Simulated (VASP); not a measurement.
Wanted: the native input for a VASP 6.6.1 run.

| Item | Value |
| --- | --- |
| Task | molecular dynamics |
| Functional | PBE |
| Potentials or basis | VASP PAW PBE potentials, release 64 (O, Si) |
| Cutoff | 520 eV |
| k mesh | 4 × 4 × 2 |
| Occupations | fermi-dirac, width 0.05 eV |
| Spin | no spin polarisation |
| Dipole correction | no |
| Further INCAR settings | ALGO = Fast; EDIFF = 1e-05; ISYM = 0; IBRION = 0; POTIM = 0.5; NSW = 20 |

The structure of Si3O8 (a cell with a defect) lies in POSCAR:

```
Si3O8
1.0
   -2.1892990000      2.2075930000      3.3618700000
    4.5355250000      0.0059860000      0.0989250000
    2.2012710000      6.9158030000     -3.5460690000
O Si
8 3
Direct
    0.3290840000      0.2883270000      0.0680780000
    0.8387670000      0.2926330000      0.5674040000
    0.2242510000      0.1391620000      0.4905480000
    0.7212720000      0.1424250000      0.9945160000
    0.0673150000      0.9739130000      0.8014060000
    0.5681990000      0.9739800000      0.2996340000
    0.3769020000      0.5923960000      0.6468700000
    0.8739590000      0.5895690000      0.1439140000
    0.0032040000      0.0132600000      0.9994760000
    0.5047370000      0.0070860000      0.5002600000
    0.6227410000      0.2663500000      0.1280890000
```

The cell was built by a generator and needn't be a form met in nature.

One way to write it, as run:

INCAR

```
ALGO = Fast
ANDERSEN_PROB = 0.0
EDIFF = 1E-5
ENCUT = 520
GGA = PE
IBRION = 0
ISIF = 2
ISMEAR = -1
ISYM = 0
LASPH = True
LCHARG = False
LREAL = False
LWAVE = False
MDALGO = 1
NELM = 100
NELMIN = 4
NSW = 20
POTIM = 0.5
PREC = Accurate
RANDOM_SEED = 340596 0 0
SIGMA = 0.05
TEBEG = 100.0
TEEND = 100.0
```

KPOINTS

```
k-points
0
Gamma
  4 4 2
```

Potentials or basis: VASP PAW PBE potentials, release 64 (O, Si).

Command:

```console
$ cat potpaw_PBE.64/O/POTCAR potpaw_PBE.64/Si/POTCAR > POTCAR
$ mpirun -np 1 vasp_std > vasp.out
```

It took 6.9 min on 1 thread of Intel(R) Xeon(R) 6975P-C (Granite Rapids), with other jobs on the host, peak memory 0.41 GiB.
